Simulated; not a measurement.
An input:

```yaml
crystal:
  lattice:
    - [0.0, 2.0563573269, 2.0563573269]
    - [2.0563573269, 0.0, 2.0563573269]
    - [2.0563573269, 2.0563573269, 0.0]
  atoms:
    - { symbol: Ti, position: [0.0, 0.0, 0.0] }
hamiltonian:
  xc: r2scan
  pseudopotentials:
    kind: paw_fr
    paw:
      Ti: "pseudopotentials/Ti.paw"
basis:
  ecutwfc: 500
  fft_grid_basis: typed
kpoints:
  mp_grid: { grid: [13, 13, 13], shift: [0, 0, 0] }
magnetization:
  noncollinear: true
  spin_orbit: true
scf:
  occupations: { method: fermi_dirac, width: 0.1 }
output:
  write_density: true
  write_potential: true
  elf: true
  volumetric_format: npy
```

Terminal output

```
Engine: dft, x86_64-unknown-linux-gnu
Pseudopotentials: kind: paw_fr
Pseudopotential: Ti, paw_fr, valence charge 12, recommended cutoff 500 eV (meta_gga) 
Functional definition: r2SCAN
  parameter k0 = 0.174
  parameter k1 = 0.065
  parameter a1 = 4.9479
  exchange = r2scan_x(k0 = k0, k1 = k1, a1 = a1)
  correlation = r2scan_c
non-collinear run that drives no moment, with spin-orbit: no starting moment large enough to seed its density (crystal.atoms[].spin), no starting occupations that ask for one, no magnetisation constraint and no magnetic field, so the semilocal B_xc is pinned to zero
Crystal: 1 atoms, lattice volume = 17.391 Å³
Basis set: ecut = 500 eV, 459 PW (Γ), exchange–correlation on 96×96×96 points (64 copies of the dense FFT grid, shifted against one another)
Bands: 20, of which v1, the nominal top of the filled ones, is band 12 counted from 1 (11 counted from 0)
Symmetry: 48 space group operations + 48 with time reversal
Magnetic group: BNS 225.117 (UNI 1619), of the structure as read, at distance tolerance 2.6e-5 Å
k-points: 84 of 2197
Projection manifold: j_resolved (fully-relativistic pseudo-atomic orbitals)
Non-local potential: Ti, projectors of the file, l = 0: 3, l = 1: 4, l = 2: 6, l = 3: 2
PAW form: soft (Blöchl's): semilocal exchange-correlation on the pseudo side does not see the compensation charge
PAW frozen core: Ti, regenerated for the run's functional (the file was generated under x = pbe(κ = 0.804, μ = 0.2195149727645171), c = pbe(β = 0.06672455060314922))
PAW one-centre angular grid: Ti, 590 points (default); XC on 323 of its mesh's 2605 points in the sphere
Initial density: superposition of atomic densities (chi_scale 0.1, normalization cell)
Initial wavefunctions: pseudopotential atomic-orbital guess
Functional: x = r2scan, c = r2scan; τ floored in thin density (d = 2e-4 eV/Å³)
SCF iter   1: F=—  HF=-2503.710438 eV  |F-HF|=—  |Δ(HF+E_count)|=         —  Δρ=6.42e-2  dr2=7.43e-1  dr2_τ=3.50e-3  dr2_m=0.00e0 (ungated)  ethr=3.10e-3  |M|=0.00e0 ∫|m|=0.00e0 μB  |m|>n=0.0e0 m-floor=0.0e0 τ_xc=0.0e0  β_m=0.30  ⟨swp⟩=7.2  Hψ=4897  notcnv=0
SCF iter   2: F=—  HF=-2503.557136 eV  |F-HF|=—  |Δ(HF+E_count)|=   1.53e-1  Δρ=2.27e-2  dr2=8.43e-2  dr2_τ=1.27e-3  dr2_m=0.00e0 (ungated)  ethr=3.10e-3  |M|=0.00e0 ∫|m|=0.00e0 μB  |m|>n=0.0e0 m-floor=0.0e0 τ_xc=0.0e0  β_m=0.37  ⟨swp⟩=3.0  Hψ=1888  notcnv=0  defer=38
SCF iter   3: F=—  HF=-2503.545640 eV  |F-HF|=—  |Δ(HF+E_count)|=   1.15e-2  Δρ=8.63e-3  dr2=4.47e-3  dr2_τ=1.81e-4  dr2_m=0.00e0 (ungated)  ethr=7.03e-4  |M|=0.00e0 ∫|m|=0.00e0 μB  |m|>n=0.0e0 m-floor=0.0e0 τ_xc=0.0e0  β_m=0.63  ⟨swp⟩=2.8  Hψ=1523  notcnv=0  defer=38
SCF iter   4: F=—  HF=-2503.550103 eV  |F-HF|=—  |Δ(HF+E_count)|=   4.46e-3  Δρ=1.81e-3  dr2=4.28e-4  dr2_τ=3.25e-6  dr2_m=0.00e0 (ungated)  ethr=3.73e-5  |M|=0.00e0 ∫|m|=0.00e0 μB  |m|>n=0.0e0 m-floor=0.0e0 τ_xc=0.0e0  β_m=0.63  ⟨swp⟩=3.0  Hψ=1642  notcnv=0  defer=38
SCF iter   5: F=—  HF=-2503.550194 eV  |F-HF|=—  |Δ(HF+E_count)|=   9.05e-5  Δρ=2.38e-4  dr2=3.92e-6  dr2_τ=1.27e-7  dr2_m=0.00e0 (ungated)  ethr=3.57e-6  |M|=0.00e0 ∫|m|=0.00e0 μB  |m|>n=0.0e0 m-floor=0.0e0 τ_xc=0.0e0  β_m=0.82  ⟨swp⟩=2.9  Hψ=1354  notcnv=0  defer=38
SCF iter   6: F=—  HF=-2503.550198 eV  |F-HF|=—  |Δ(HF+E_count)|=   4.19e-6  Δρ=7.73e-5  dr2=1.14e-6  dr2_τ=5.85e-9  dr2_m=0.00e0 (ungated)  ethr=3.26e-8  |M|=0.00e0 ∫|m|=0.00e0 μB  |m|>n=0.0e0 m-floor=0.0e0 τ_xc=0.0e0  β_m=0.77  ⟨swp⟩=2.9  Hψ=1428  notcnv=0  defer=38
SCF iter   7: F=-2503.550197 eV  HF=-2503.550197 eV  |F-HF|=1.97e-8  |Δ(HF+E_count)|=   3.06e-7  Δρ=1.28e-5  dr2=3.34e-8  dr2_τ=9.26e-11  dr2_m=0.00e0 (ungated)  ethr=8.33e-10  |M|=0.00e0 ∫|m|=0.00e0 μB  |m|>n=0.0e0 m-floor=0.0e0 τ_xc=0.0e0  ⟨swp⟩=1.9  Hψ=2708  notcnv=0
SCF 1 converged in 7 iterations: F = -2503.550197 eV  dr2 = 3.34e-8
SCF converged after 7 iterations
Magnetization: |M| = 0.0000 μB,  M = (+0.0000, +0.0000, +0.0000) μB
Absolute magnetization: 0.0000 μB (∫|m|)
  site 0: m = (+0.0000, +0.0000, +0.0000) μB, |m| = 0.0000 μB  (R = 1.20 Å)
Free energy (F): -2503.550197 eV
Harris-Foulkes:  -2503.550197 eV  (|F-HF|=1.97e-8)
Internal energy: -2503.498967 eV  (E = F + TS)
E sigma→0 (E₀):  -2503.524582 eV
Entropy (-TS):   -0.051231 eV (-51.231 meV/atom)
Fermi energy:    13.229784 eV
--- Per-component energies (eV) ---
  E_band       = -170.703123
  E_kinetic    = 272.441452
  E_local      = -810.107604  (includes V_loc(G=0)·N_el)
  E_nonlocal   = 7.330227
  E_hartree    = 331.605398
  E_xc         = -92.771590
  E_vxc        = -132.649084  (∫ρ·V_xc dr)
  E_paw        = -1055.945534  (= ΣΔE_a)
  E_vpaw       = -180.087954  (= ΣTr[D̂ρ^β])
  E_aug_tail   = 0.000090  (compensation charges beyond the density's cutoff)
  E_vtau       = 9.152675  (kinetic-family band-sum trace: ∫τ·v_τ [+ j·A + Jᵃ·Aᵃ] dr)
  E_ewald      = -1155.798145
  E_core_change = -0.253260  (= ΣΔE_core)
  E_smearing   = -0.051231  (= −TS)
  E_closure    = 0.000000  (closes the sum)
  Σ components = -2503.550197   (vs F -2503.550197, Δ=0.00e0)
--- Band table (eV; the first three rows and the last of 84) ---
  k-point 0: bands = ["-45.8336", "-45.8336", "-21.0770", "-21.0770", "-20.4120", "-20.4120", "-20.4120", "-20.4120", "6.7319", "6.7319", "14.2168", "14.2168", "14.2168", "14.2168", "14.2446", "14.2446", "16.0250", "16.0250", "16.0250", "16.0250"]
  k-point 1: bands = ["-45.8264", "-45.8264", "-21.0939", "-21.0939", "-20.4412", "-20.4412", "-20.4171", "-20.4171", "6.9316", "6.9316", "14.0974", "14.0974", "14.2859", "14.2859", "14.3075", "14.3075", "15.9774", "15.9774", "15.9803", "15.9803"]
  k-point 2: bands = ["-45.8063", "-45.8063", "-21.1452", "-21.1452", "-20.5170", "-20.5170", "-20.4314", "-20.4314", "7.5051", "7.5051", "13.7755", "13.7755", "14.4379", "14.4379", "14.4664", "14.4664", "15.9012", "15.9012", "15.9130", "15.9130"]
  k-point 83: bands = ["-45.6659", "-45.6659", "-21.4555", "-21.4555", "-20.8668", "-20.8668", "-20.7137", "-20.7137", "11.6791", "11.6791", "12.6250", "12.6250", "12.9662", "12.9662", "15.6488", "15.6488", "17.2092", "17.2092", "21.1139", "21.1139"]
```

Launched by

```sh
dft run input.yaml --threads 1 --pin off --max-ram 3584MiB --backend cpu --events-out ev --progress --plain --runs-dir out
```

On 1 thread of Intel(R) Xeon(R) Platinum 8259CL CPU @ 2.50GHz (Skylake/Cascade Lake) (shared host) this took about 23 s of wall time and 23 s of CPU time.
